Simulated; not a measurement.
The calculation used an electronic-structure code, DFT PBE, scalar-relativistic, plane waves, PAW. All cells share a 420 eV cutoff and Γ-centred k meshes spaced at most about 0.3 Å⁻¹ (about 0.25 or finer for metals, 2π included). Spin is collinear in cells that carry moments; the others ran without spin or lost their moments.

Energies over the elements count from the elements' standard structures at the same level, with no fitted energy shifts.

All energies are static (0 K, no zero-point motion). Another magnetic order may lie lower.

Other known phases may be missing.

Formation energies in the Li–V system:

```tsv
phase	lowest cell reached from	ΔE_f (eV/atom)
Li	the element	-0.004
V	the element	0.000
Li3V	Cu3Au (L1_2) type (Pm-3m)	0.467
Li2V	CaC2 type (I4/mmm)	0.359
LiV	CuAu (L1_0) type (P4/mmm)	0.457
LiV3	BiF3 (D0_3) type (Fm-3m)	0.388
```

The lowest database cell of Li (-0.004) lies slightly below the reference, hence the non-zero entry.

Question: Which phases lie on the convex hull?

Answer: Only the elements.

Question: Into what does Li3V decompose, and with what gain?

Answer: Into 75.0 % Li + 25.0 % V by atoms, gaining 0.47 eV/atom.

Question: Into what does LiV decompose, and with what gain?

Answer: Into 50.0 % Li + 50.0 % V by atoms, gaining 0.46 eV/atom.

Some structure types and database cells were kept out of the candidates from the start, so a known form may be missing.
